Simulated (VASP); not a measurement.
# InGaAs2 (Cm) in VASP: single point with PBE

Aim: the single point of InGaAs2 with PBE.

All numbers are computed with VASP 6.6.1; they aren't measurements. Logs are shortened: lines on timing, memory, paths and dates and some standing lists are left out, and cuts for length are marked.

## (1) The cell of the first run

It takes space group Cm (No. 8, monoclinic). Conventional cell: a = 7.215 Å, b = 3.962 Å, c = 7.230 Å, α = 90.00°, β = 109.43°, γ = 90.00°. Ga (site symmetry m) is surrounded by 4 As at 2.42 to 2.50 Å. In (site symmetry m) is surrounded by 4 As at 2.55 to 2.61 Å. Around As (site symmetry m) lie 3 Ga at 2.46 to 2.50 Å and 1 In at 2.61 Å. As (site symmetry m) is surrounded by 1 Ga at 2.42 Å and 3 In at 2.55 to 2.57 Å.

The cell was built by a generator and needn't be a form met in nature.

## (2) Single point, PBE (uniaxial_x strain -4.9%)

Input file INCAR:

```
PREC = Accurate
ENCUT = 520
EDIFF = 1E-6
ISMEAR = -1
SIGMA = 0.02
LREAL = F
LASPH = T
NELM = 100
ALGO = Fast
ISIF = 2
LWAVE = F
LCHARG = F
GGA = PE
NBANDS = 26
```

Input file KPOINTS:

```
Automatic mesh
0
Gamma
  8 8 8
```

Input file POSCAR:

```
InGaAs2
1.0
    1.9812012120      1.2025305436      6.8182496381
   -1.9812012120      1.2025305436      6.8182496381
    0.0000000000     -2.4050610872      6.8182496381
Ga In As
1 1 2
Direct
    1.0001092589      0.0001092589     -0.0014307153
    0.5031134988      0.5031134988      0.4890943245
    0.3674523419      0.3674523419      0.3772844550
    0.8793249004      0.8793249004      0.8850519358
```

Potentials or basis: VASP PAW PBE potentials, release 64 (Ga_d, In_d, As).

Run with:

```sh
$ cat potpaw_PBE.64/Ga_d/POTCAR potpaw_PBE.64/In_d/POTCAR potpaw_PBE.64/As/POTCAR > POTCAR
$ mpirun -np 1 vasp_std > vasp.out
```

OUTCAR:

```text
PREC = Accurate
   ENCUT = 520
   EDIFF = 1E-6
   ISMEAR = -1
   LREAL = F
   LASPH = T
   NELM = 100
   ISIF = 2
   GGA = PE

 ion  position               nearest neighbor table
   1  0.000  0.000  0.999-   4 2.42   3 2.46   3 2.46   3 2.50
   2  0.503  0.503  0.489-   4 2.55   4 2.55   4 2.57   3 2.61
   3  0.367  0.367  0.377-   1 2.46   1 2.46   1 2.50   2 2.61
   4  0.879  0.879  0.885-   1 2.42   2 2.55   2 2.55   2 2.57

  LATTYP: Found a base centered monoclinic cell.
 ALAT       =     7.2151832616
 B/A-ratio  =     0.5491755761
 C/A-ratio  =     1.0020530415
 COS(beta)  =    -0.3326503883

  Lattice vectors:

 A1 = (   1.9812012120,   3.6075916308,   0.0000000000)
 A2 = (  -1.9812012120,   3.6075916308,   0.0000000000)
 A3 = (   0.0000000000,  -2.4050610872,   6.8182496381)

Analysis of symmetry for initial positions (statically):
=====================================================================
 Subroutine PRICEL returns:
 Original cell was already a primitive cell.

 Routine SETGRP: Setting up the symmetry group for a
 base centered monoclinic supercell.

 Subroutine GETGRP returns: Found  2 space group operations
 (whereof  2 operations were pure point group operations)
 out of a pool of  4 trial point group operations.

The static configuration has the point symmetry C_1h.

Analysis of symmetry for dynamics (positions and initial velocities):
=====================================================================
 Subroutine PRICEL returns:
 Original cell was already a primitive cell.

 Routine SETGRP: Setting up the symmetry group for a
 base centered monoclinic supercell.

 Subroutine GETGRP returns: Found  2 space group operations
 (whereof  2 operations were pure point group operations)
 out of a pool of  4 trial point group operations.

The dynamic configuration has the point symmetry C_1h.

 Subroutine INISYM returns: Found  2 space group operations
 (whereof  2 operations are pure point group operations),
 and found     1 'primitive' translations

----------------------------------------------------------------------------------------

                                     Primitive cell

  volume of cell :      97.4650

  direct lattice vectors                    reciprocal lattice vectors
     1.981201212  1.202530544  6.818249638     0.252372145  0.138596618  0.048888403
    -1.981201212  1.202530544  6.818249638    -0.252372145  0.138596618  0.048888403
     0.000000000 -2.405061087  6.818249638     0.000000000 -0.277193236  0.048888403

  length of vectors
     7.201372513  7.201372513  7.229996332     0.292045884  0.292045884  0.281471431

  position of ions in fractional coordinates (direct lattice)
     0.000109259  0.000109259  0.998569285
     0.503113499  0.503113499  0.489094325
     0.367452342  0.367452342  0.377284455
     0.879324900  0.879324900  0.885051936

  ion indices of the primitive-cell ions
   primitive index   ion index
                 1           1
                 2           2
                 3           3
                 4           4

----------------------------------------------------------------------------------------

 KPOINTS: Automatic mesh

Automatic generation of k-mesh.
 Grid dimensions read from file:
 generate k-points for:    8    8    8

 Generating k-lattice:

  Cartesian coordinates                     Fractional coordinates (reciprocal lattice)
     0.031546518  0.017324577  0.006111050     0.125000000  0.000000000 -0.000000000
    -0.031546518  0.017324577  0.006111050     0.000000000  0.125000000 -0.000000000
     0.000000000 -0.034649155  0.006111050    -0.000000000 -0.000000000  0.125000000

  Length of vectors
     0.036505735  0.036505735  0.035183929

  Shift w.r.t. Gamma in fractional coordinates (k-lattice)
     0.000000000  0.000000000  0.000000000

 Subroutine IBZKPT returns following result:
 ===========================================

 Found    150 irreducible k-points:

 Following reciprocal coordinates:
            Coordinates               Weight
  0.000000  0.000000  0.000000      1.000000
  0.125000 -0.000000  0.000000      4.000000
  0.250000 -0.000000  0.000000      4.000000
  0.375000 -0.000000  0.000000      4.000000
  0.500000 -0.000000  0.000000      2.000000
  0.125000  0.125000  0.000000      2.000000
[... 16 lines left out ...]
  0.125000  0.000000  0.125000      4.000000
  0.250000  0.000000  0.125000      4.000000
 [... further k-points ...]
   k-points           NKPTS =    150   k-points in BZ     NKDIM =    150   number of bands    NBANDS=     26
   number of dos      NEDOS =    301   number of ions     NIONS =      4
   total plane-waves  NPLWV = 157464
   dimension x,y,z NGX =    54 NGY =   54 NGZ =   54
   dimension x,y,z NGXF=   108 NGYF=  108 NGZF=  108
   ions per type =               1   1   2
   NGX,Y,Z   is equivalent  to a cutoff of  12.47, 12.47, 12.42 a.u.
   NGXF,Y,Z  is equivalent  to a cutoff of  24.93, 24.93, 24.83 a.u.
 SYSTEM =  unknown system
   PREC   = accura    normal or accurate (medium, high low for compatibility)
   ISTART =      0    job   : 0-new  1-cont  2-samecut
   ICHARG =      2    charge: 1-file 2-atom 10-const
   ISPIN  =      1    spin polarized calculation?
   LNONCOLLINEAR =      F non collinear calculations
   LSORBIT =      F    spin-orbit coupling
   LASPH  =      T    aspherical Exc in radial PAW
   ENCUT  =  520.0 eV  38.22 Ry    6.18 a.u.  13.39 13.39 13.44*2*pi/ulx,y,z
   NELM   =    100;   NELMIN=  2; NELMDL= -5     # of ELM steps
   EDIFF  = 0.1E-05   stopping-criterion for ELM
   LREAL  =      F    real-space projection
   EDIFFG = 0.1E-04   stopping-criterion for IOM
   NSW    =      0    number of steps for IOM
   IBRION =     -1    ionic relax: 0-MD 1-quasi-New 2-CG
   NFREE  =      0    steps in history (QN), initial steepest desc. (CG)
   ISIF   =      2    stress and relaxation
   ISYM   =      2    0-nonsym 1-usesym 2-fastsym
   POTIM  = 0.5000    time-step for ionic-motion
   TEBEG  =    0.0;   TEEND  =   0.0 temperature during run
   PSTRESS=    0.0 pullay stress
   NELECT =      36.0000    total number of electrons
   NUPDOWN=      -1.0000    fix difference up-down
   EMIN   =  10.00;   EMAX   =-10.00  energy-range for DOS
   EFERMI =   0.00;   METHOD = LEGACY
   ISMEAR =    -1;   SIGMA  =   0.02  broadening in eV -4-tet -1-fermi 0-gaus
   EFERMI_NEDOS =   21; number of points for ismear=-14 and -15
   IALGO  =     68    algorithm
   IMIX   =      4    mixing-type and parameters
     AMIX     =   0.40;   BMIX     =  1.00
     AMIX_MAG =   1.60;   BMIX_MAG =  1.00
  volume/ion in A,a.u.               =      24.37       164.43
  Fermi-wavevector in a.u.,A,eV,Ry     =   1.174607  2.219686 18.771991  1.379702
  Thomas-Fermi vector in A             =   2.311002
   LORBIT       =      0    0 simple, 1 ext, 2 COOP (PROOUT), +10 PAW based schemes
   GGA     = PE    functional components
   LHFCALC =     F    Hartree Fock is set to
   AEXX    =    0.0000 exact exchange contribution
   IVDW    =     0    specifies the selected vdW correction
   LEPSILON=     F    determine dielectric tensor
   LRPA    =     F    only Hartree local field effects (RPA)
 non-spin polarized calculation
 RMM-DIIS sequential band-by-band and
  energy-cutoff  :      520.00
  volume of cell :       97.47
 maximum number of plane-waves:      2649
 NGX is ok and might be reduce to    54
   NGX = 27   NGY = 27   NGZ = 27

 number of electron      36.0000002 magnetization

 Free energy of the ion-electron system (eV)
  ---------------------------------------------------
  ext. energy  EPLUGINS =         0.00000000
  ---------------------------------------------------
  free energy    TOTEN  =       -15.68027052 eV

  energy without entropy =      -15.68015404  energy(sigma->0) =      -15.68021228

 E-fermi :   4.9197     XC(G=0):  -9.4636

 val. band max:        4.8855596392   @ k =   0.1250   0.1250   0.1250
 cond. band min:       4.9358865085   @ k =   0.0000   0.0000   0.0000
 fundamental gap:      0.0503268693
 Fermi energy:         4.9197267111

 k-point     1 :       0.0000    0.0000    0.0000
  band No.  band energies     occupation
      1     -10.4279      2.00000
      2     -10.3659      2.00000
      3     -10.3631      2.00000
      4     -10.3053      2.00000
      5     -10.3019      2.00000
      6      -9.9141      2.00000
[... 18 lines left out ...]
     25       9.6468      0.00000
     26      12.0207      0.00000

 k-point     2 :       0.1250   -0.0000    0.0000
  band No.  band energies     occupation
      1     -10.4275      2.00000
      2     -10.3702      2.00000
      3     -10.3613      2.00000
      4     -10.3070      2.00000
      5     -10.3016      2.00000
      6      -9.9202      2.00000
[... 18 lines left out ...]
     25       9.9895      0.00000
     26      12.2994      0.00000

 k-point     3 :       0.2500   -0.0000    0.0000
  band No.  band energies     occupation
      1     -10.4301      2.00000
      2     -10.3818      2.00000
      3     -10.3525      2.00000
      4     -10.3113      2.00000
      5     -10.2998      2.00000
      6      -9.9593      2.00000
[... 18 lines left out ...]
     25      11.1146      0.00000
     26      11.5699      0.00000

 k-point     4 :       0.3750   -0.0000    0.0000
  band No.  band energies     occupation
      1     -10.4384      2.00000
      2     -10.3878      2.00000
      3     -10.3449      2.00000
      4     -10.3153      2.00000
      5     -10.2965      2.00000
      6     -10.0047      2.00000
[... 18 lines left out ...]
     25      11.4090      0.00000
     26      11.5517      0.00000

 k-point     5 :       0.5000   -0.0000    0.0000
  band No.  band energies     occupation
      1     -10.4432      2.00000
      2     -10.3890      2.00000
      3     -10.3422      2.00000
      4     -10.3170      2.00000
      5     -10.2946      2.00000
      6     -10.0229      2.00000
[... 18 lines left out ...]
     25      11.0565      0.00000
     26      11.2815      0.00000

 k-point     6 :       0.1250    0.1250    0.0000
  band No.  band energies     occupation
      1     -10.4280      2.00000
      2     -10.3703      2.00000
      3     -10.3598      2.00000
      4     -10.3050      2.00000
      5     -10.3034      2.00000
      6      -9.9228      2.00000
[... 427 lines left out ...]
 k-point    21 :       0.5000    0.5000    0.0000
  band No.  band energies     occupation
      1     -10.4435      2.00000
      2     -10.3862      2.00000
      3     -10.3431      2.00000
      4     -10.3122      2.00000
      5     -10.3013      2.00000
      6     -10.0088      2.00000
[... 18 lines left out ...]
     25      14.0250      0.00000
     26      14.6234      0.00000

 k-point    22 :       0.0000    0.0000    0.1250
  band No.  band energies     occupation
      1     -10.4280      2.00000
      2     -10.3703      2.00000
      3     -10.3598      2.00000
      4     -10.3050      2.00000
      5     -10.3035      2.00000
      6      -9.9234      2.00000
[... 18 lines left out ...]
     25      10.1001      0.00000
     26      12.1507      0.00000

 k-point    23 :       0.1250    0.0000    0.1250
  band No.  band energies     occupation
      1     -10.4275      2.00000
      2     -10.3701      2.00000
      3     -10.3614      2.00000
      4     -10.3069      2.00000
      5     -10.3016      2.00000
      6      -9.9209      2.00000
[... 18 lines left out ...]
     25      10.0665      0.00000
     26      12.0926      0.00000

 k-point    24 :       0.2500    0.0000    0.1250
  band No.  band energies     occupation
      1     -10.4286      2.00000
      2     -10.3795      2.00000
      3     -10.3554      2.00000
      4     -10.3107      2.00000
      5     -10.3000      2.00000
      6      -9.9461      2.00000
[... 18 lines left out ...]
     25      10.6269      0.00000
     26      11.9448      0.00000

 [... further k-points ...]

------------------------ aborting loop because EDIFF is reached ----------------------------------------

  FORCE on cell =-STRESS in cart. coord.  units (eV):
  Direction    XX          YY          ZZ          XY          YZ          ZX
  --------------------------------------------------------------------------------------
  -------------------------------------------------------------------------------------
  Total        5.1954023      2.8546886      2.8159261      0.0000000     -0.3285463      0.0000000
  in kB       85.4045316     46.9267491     46.2895533      0.0000000     -5.4008032      0.0000000
  external PRESSURE =      59.5402780 kB  Pullay stress =       0.0000000 kB

 VOLUME and BASIS-vectors are now :
 -----------------------------------------------------------------------------
  energy-cutoff  :      520.00
  volume of cell :       97.47
      direct lattice vectors                 reciprocal lattice vectors
     1.981201212  1.202530544  6.818249638     0.252372145  0.138596618  0.048888403
    -1.981201212  1.202530544  6.818249638    -0.252372145  0.138596618  0.048888403
     0.000000000 -2.405061087  6.818249638     0.000000000 -0.277193236  0.048888403

 POSITION                                       TOTAL-FORCE (eV/Angst)
 -----------------------------------------------------------------------------------
      0.00000     -2.40136      6.80998         0.000000      0.036371      0.051086
      0.00000      0.03372     10.19547         0.000000      0.022104     -0.064190
      0.00000     -0.02365      7.58318         0.000000     -0.036804      0.016325
      0.00000     -0.01377     18.02542         0.000000     -0.021671     -0.003220
 -----------------------------------------------------------------------------------
    total drift:                                0.000000      0.000428      0.000170

  FREE ENERGIE OF THE ION-ELECTRON SYSTEM (eV)
  ---------------------------------------------------
  free  energy   TOTEN  =       -15.6802705194 eV

  energy  without entropy=      -15.6801540395  energy(sigma->0) =      -15.68021228
```

It took 16 min on 1 thread of AMD EPYC 9R45 (Zen 5), shared host; peak memory 0.65 GiB.

What came out:

* Free energy: -15.6803 eV
* Pressure: 6.0 GPa
* Largest force: 0.068 eV/Å
* Band gap on the k mesh: 0.05 eV, indirect (least direct gap 0.23 eV)

Forces on the atoms (eV/Å):
```
Ga   0.000  0.036  0.051
In   0.000  0.022 -0.064
As   0.000 -0.037  0.016
As   0.000 -0.022 -0.003
```

Levels at points of the mesh, in eV from the valence-band top:
```tsv
k point	band 15	band 16	band 17	band 18	band 19	band 20	band 21	band 22
(0.00, 0.00, 0.00)	-1.24	-0.58	-0.38	-0.25	0.05	1.06	3.22	3.53
(0.50, 0.00, 0.00)	-3.52	-3.40	-2.66	-2.03	1.37	2.25	3.91	4.09
(0.50, 0.50, 0.00)	-3.10	-2.58	-1.53	-1.00	0.81	0.97	1.93	4.46
(0.00, 0.00, 0.50)	-3.59	-3.46	-2.24	-1.57	1.92	2.85	3.74	3.97
(0.50, 0.00, 0.50)	-3.02	-2.97	-1.55	-1.43	0.39	1.07	1.47	4.14
(0.50, 0.50, 0.50)	-1.39	-1.05	-0.75	-0.32	0.59	1.89	3.89	4.16
```

Caveat: spin-orbit coupling is left out, which moves the levels of the heavy elements. A k mesh can miss the band edges.
